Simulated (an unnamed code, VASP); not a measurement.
# One calculation of Be, two programs

```
CELL_PARAMETERS angstrom
2.06156 0.00000 0.00000
0.00000 2.06156 0.00000
0.00000 0.00000 2.06156
ATOMIC_POSITIONS crystal
Be 0.00000 0.00000 0.00000
```

The cell was built by a generator and needn't be a form met in nature.

Alike in both runs: task relaxation of cell and atoms; functional PBEsol; k mesh 15 × 15 × 15; occupations fermi-dirac, width 0.1 eV; no spin polarisation.

|  | VASP | unnamed code |
| --- | --- | --- |
| version | VASP 6.6.1 | unnamed code |
| potentials or method | VASP PAW PBE potentials, release 64 (Be) | plane waves (420 eV) with PAW, scalar-relativistic |
| plane-wave cutoff (eV) | 600 | 420 |
| valence electrons in the cell | 2 | 2 |

|  | VASP | unnamed code | unnamed code less VASP |
| --- | --- | --- | --- |
| relaxed volume (Å³/atom) | 10.19 | 10.15 | -0.036 |
| relaxed cell length with the largest relative difference (Å) | 2.168 | 2.165 | -0.0025 |
| energy change over the relaxation (meV/atom) | -58 | -56 | +2.2 |

The unnamed code warned: «pseudo_functional_mismatch».

Caveats: the volume moved by over 15 %; the PAW data sets were made with another functional, which shifts forces and pressure a little (VASP).

How long it took:

- unnamed code: 0.89 s of wall time on 2 threads of an Intel Xeon 6975P-C (Granite Rapids), started by `dft run input.yaml --threads 2 --pin off --max-ram 5120MiB --backend cpu --events-out ev --progress --plain --runs-dir out`.

Each run was timed once on a shared host, so it is rough. The unnamed code's time covers its whole relaxation, of 6 steps. The unnamed code was a development build. These times show the scale of the cost.
